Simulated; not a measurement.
Method: DFT PBE, scalar-relativistic, plane waves, PAW. All cells share a 420 eV cutoff and Γ-centred k meshes spaced about 0.3 Å⁻¹ or finer (0.25 for metals, 2π included). No spin polarisation.

Temperature and zero-point effects are left out.

Two relaxed structures of Ca2GeN2:

A.

```
Ca Ge N
1.0
    -1.59758    2.44149    4.85317
     1.59758   -2.44149    4.85317
     1.59758    2.44149   -4.85317
Ca Ge N
2 1 2
Direct
  0.33176 0.33176 0.00000
  0.66824 0.66824 0.00000
  0.00000 0.00000 0.00000
  0.14467 0.64467 0.50000
  0.85533 0.35533 0.50000
```

B.

```
Ca Ge N
1.0
    -1.77944    1.77944    6.25146
     1.77944   -1.77944    6.25146
     1.77944    1.77944   -6.25146
Ca Ge N
2 1 2
Cartesian
  0.0000 0.0000 8.2103
  0.0000 0.0000 4.2926
  0.0000 0.0000 0.0000
  0.0000 0.0000 10.6352
  0.0000 0.0000 1.8677
```

Question: Which form is favoured at zero pressure, and by what margin per atom?

Answer: B is lower, by 243 meV/atom. A has space group Immm (No. 71), 15.1 Å³/atom and no gap on its mesh; B has space group I4/mmm (No. 139), 15.8 Å³/atom and no gap. Counting N atoms around Ca and Ge (those within 1.25 times the shortest such distance or 1.15 times the sum of covalent radii, 1.27 where that leaves under three), A has Ca 4, Ge 4 and B has Ca 5, Ge 2. The lower one is the more open, so pressure narrows the difference. Both come from trial cells of a structure search, whose lowest cell (C2/m, 16.0 Å³/atom) lies 98 meV/atom below the lower of the two. The part of the Crystallography Open Database at hand lists Ca2GeN2 in space group No. 135, which no cell shown has.

The zero gap of I4/mmm may come from the functional, which often closes small gaps, or the cell may be a true semimetal. With atoms moved at random, B (by 52 meV/atom) fell into a lower structure. A had no clear such test and can be a saddle point. Some candidate types were left out of the draw beforehand, so a known form may be missing.

Wall-clock times, where recorded: PBE cell relaxation (3 runs, 5 to 20 atoms), 47 to 86 s each on 1 to 4 threads; PBE phonon run, 1.7 min on 3 threads. They ran on AMD EPYC 9R45 (Zen 5). Launch command of the longest: `dft run input.yaml --threads 3 --pin off --max-ram 7680MiB --backend cpu --events-out ev --progress --plain --runs-dir out`. This isn't a like-for-like benchmark. The hosts were shared with other jobs. The program was a development build.
